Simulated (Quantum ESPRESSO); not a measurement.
Here is a Quantum ESPRESSO 7.5 calculation.

The input pw.in:

```
&CONTROL
  calculation = 'scf'
  prefix = 'pwscf'
  outdir = './tmp'
  pseudo_dir = './pseudo'
  tprnfor = .true.
  tstress = .true.
  disk_io = 'low'
/
&SYSTEM
  ibrav = 0
  nat = 2
  ntyp = 2
  ecutwfc = 70
  nbnd = 15
  occupations = 'smearing'
  smearing = 'mv'
  degauss = 0.01469973
/
&ELECTRONS
  conv_thr = 4d-10
  electron_maxstep = 120
  mixing_beta = 0.5
  mixing_ndim = 2
/
ATOMIC_SPECIES
Ti    47.8670 Ti_ONCV_PBE-1.2.upf
As    74.9216 As_ONCV_PBE-1.2.upf
CELL_PARAMETERS angstrom
   3.1946100000    0.0000000000    0.0000000000
   0.0000000000    3.1946100000    0.0000000000
   0.0000000000    0.0000000000    3.1946100000
ATOMIC_POSITIONS crystal
Ti     0.5000000000    0.5000000000    0.5000000000
As     0.0000000000    0.0000000000    0.0000000000
K_POINTS automatic
7 7 7 0 0 0
```

scf2.in

```
&CONTROL
  calculation = 'scf'
  prefix = 'pwscf'
  outdir = './tmp'
  pseudo_dir = './pseudo'
  tprnfor = .true.
  tstress = .true.
  disk_io = 'low'
/
&SYSTEM
  ibrav = 0
  nat = 2
  ntyp = 2
  ecutwfc = 70
  nbnd = 15
  occupations = 'smearing'
  smearing = 'mv'
  degauss = 0.01469973
/
&ELECTRONS
  conv_thr = 1d-11
  electron_maxstep = 120
  mixing_beta = 0.5
  mixing_ndim = 2
  startingpot = 'file'
  startingwfc = 'file'
/
ATOMIC_SPECIES
Ti    47.8670 Ti_ONCV_PBE-1.2.upf
As    74.9216 As_ONCV_PBE-1.2.upf
CELL_PARAMETERS angstrom
   3.1946100000    0.0000000000    0.0000000000
   0.0000000000    3.1946100000    0.0000000000
   0.0000000000    0.0000000000    3.1946100000
ATOMIC_POSITIONS crystal
Ti     0.5000000000    0.5000000000    0.5000000000
As     0.0000000000    0.0000000000    0.0000000000
K_POINTS automatic
7 7 7 0 0 0
```

File eels.in:

```
&LR_INPUT
  prefix = 'pwscf'
  outdir = './tmp'
  restart_step = 5000
  restart = .false.
/
&LR_CONTROL
  calculator = 'lanczos'
  approximation = 'TDDFT'
  q1 = 0
  q2 = 0
  q3 = 0.1525313918
  itermax = 400
/
```

File spectrum.in:

```
&LR_INPUT
  prefix = 'pwscf'
  outdir = './tmp'
  eels = .true.
  itermax0 = 400
  itermax = 20000
  extrapolation = 'osc'
  epsil = 0.05
  units = 1
  start = 0
  end = 40
  increment = 0.2
/
```

Contents of spectrum_short.in:

```
&LR_INPUT
  prefix = 'pwscf'
  outdir = './tmp'
  eels = .true.
  itermax0 = 266
  itermax = 20000
  extrapolation = 'osc'
  epsil = 0.05
  units = 1
  start = 0
  end = 40
  increment = 0.2
/
```

Potentials or basis: SG15 PBE 1.2.

Run with:

```console
$ OMP_NUM_THREADS=1 pw.x -in pw.in > pw.out
$ OMP_NUM_THREADS=1 pw.x -in scf2.in > scf2.out
$ OMP_NUM_THREADS=1 turbo_eels.x -in eels.in > eels.out
$ OMP_NUM_THREADS=1 turbo_spectrum.x -in spectrum.in > spectrum.out
$ OMP_NUM_THREADS=1 turbo_spectrum.x -in spectrum_short.in > spectrum_short.out
```

Task: Predict the peak of the energy-loss function.

Result: 20.8 eV.

Task: What does it give for the band gap on the k mesh?

Result: None (metal or under the smearing width).

Task: Predict the pressure.

Result: 0.1 GPa.

Energy-loss function at q = [0.0, 0.0, 0.3] (Å⁻¹, cartesian):
| energy (eV) | loss |
| --- | --- |
| 0.0 | 0.000 |
| 1.8 | 0.012 |
| 3.4 | 0.039 |
| 5.2 | 0.105 |
| 7.0 | 0.151 |
| 8.6 | 0.196 |
| 10.4 | 0.267 |
| 12.2 | 0.370 |
| 13.8 | 0.492 |
| 15.6 | 0.696 |
| 17.4 | 1.139 |
| 19.0 | 2.112 |
| 20.8 | 3.380 |
| 22.4 | 2.132 |
| 24.2 | 0.939 |
| 26.0 | 0.474 |
| 27.6 | 0.296 |
| 29.4 | 0.203 |
| 31.2 | 0.165 |
| 32.8 | 0.158 |
| 34.6 | 0.172 |
| 36.4 | 0.203 |
| 38.0 | 0.244 |
| 39.8 | 0.299 |

Cost: the Quantum ESPRESSO run behind this (2 atoms in its input) needed 7.1 min of wall time on one thread of Arm Neoverse V2. The host was shared with other jobs, which can slow a run.
